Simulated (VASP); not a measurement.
The system is Ge48PH19, a slab with vacuum.

```
Ge H P
1.0
     8.00162    8.00162    0.00000
    -8.00162    8.00162    0.00000
     0.00000    0.00000   23.74190
Ge H P
48 19 1
Direct
  0.68521 0.31429 0.42056
  0.81239 0.68081 0.42057
  0.04960 0.95029 0.43633
  0.31897 0.18740 0.42066
  0.96828 0.53353 0.45560
  0.20692 0.79287 0.43477
  0.46601 0.03117 0.45574
  0.53353 0.46627 0.45672
  0.87617 0.38918 0.38627
  0.88033 0.87103 0.38350
  0.12876 0.11971 0.38357
  0.38782 0.37981 0.38705
  0.11113 0.62624 0.38600
  0.37354 0.88853 0.38592
  0.61062 0.12319 0.38654
  0.61997 0.61203 0.38705
  0.99798 0.25228 0.32887
  0.00174 0.74804 0.31802
  0.25226 0.99867 0.31806
  0.49893 0.25043 0.31868
  0.24844 0.50137 0.33053
  0.49868 0.75150 0.33047
  0.74773 0.00196 0.32892
  0.74989 0.50161 0.31855
  0.87334 0.12663 0.26740
  0.87557 0.62497 0.25979
  0.12441 0.87593 0.26017
  0.37550 0.12477 0.25983
  0.12678 0.37467 0.26776
  0.37294 0.62703 0.26835
  0.62541 0.87324 0.26775
  0.62317 0.37713 0.26029
  0.75049 0.24953 0.20363
  0.74828 0.75165 0.20339
  0.99686 0.00312 0.20394
  0.24840 0.25172 0.20342
  0.00278 0.49720 0.20392
  0.25120 0.74884 0.20354
  0.50284 0.99721 0.20393
  0.49578 0.50420 0.20407
  0.87500 0.37500 0.14487
  0.87500 0.87500 0.14487
  0.12500 0.12500 0.14487
  0.37500 0.37500 0.14487
  0.12500 0.62500 0.14487
  0.37500 0.87500 0.14487
  0.62500 0.12500 0.14487
  0.62500 0.62500 0.14487
  0.95102 0.29898 0.10530
  0.79898 0.45102 0.10530
  0.95102 0.79898 0.10530
  0.79898 0.95102 0.10530
  0.20102 0.04898 0.10530
  0.04898 0.20102 0.10530
  0.45102 0.29898 0.10530
  0.29898 0.45102 0.10530
  0.20102 0.54898 0.10530
  0.04898 0.70102 0.10530
  0.45102 0.79898 0.10530
  0.29898 0.95102 0.10530
  0.70102 0.04898 0.10530
  0.54898 0.20102 0.10530
  0.70102 0.54898 0.10530
  0.54898 0.70102 0.10530
  0.27726 0.86616 0.54340
  0.13665 0.74870 0.54729
  0.01369 0.98620 0.49722
  0.25665 0.74537 0.52829
```

The cell was built by a generator and needn't be a form met in nature.

Base run:

```yaml
Program: VASP 6.6.1
Functional: RPBE
Potentials_or_basis: VASP PAW PBE potentials, release 64 (Ge_d, H, P)
Cutoff: 400 eV
k_mesh: 1 × 1 × 1
Occupations: gaussian, width 0.05 eV
Spin: no spin polarisation
```

Its results: band gap on the k mesh 0.47 eV, direct; largest force 0.355 eV/Å.

Q: The run is repeated on the same cell with these changes: functional from RPBE to optB86b-vdW. What comes out?

A: Band gap on the k mesh 0.41 eV, direct; largest force 0.235 eV/Å.

Caveats: the PAW data sets were made with another functional, which shifts forces and pressure a little.

A k mesh can miss the band edges.

Wall time of the runs with 68 atoms in the input: RPBE single point, 2.9 min; optB86b-vdW single point, 7.5 min. They ran on 8 MPI ranks of AMD EPYC 9R45 (Zen 5). Launch command: `mpirun -np 8 vasp_gam > vasp.out`. The times give a sense of scale, and aren't a controlled comparison. The hosts were shared, so the times are rough.
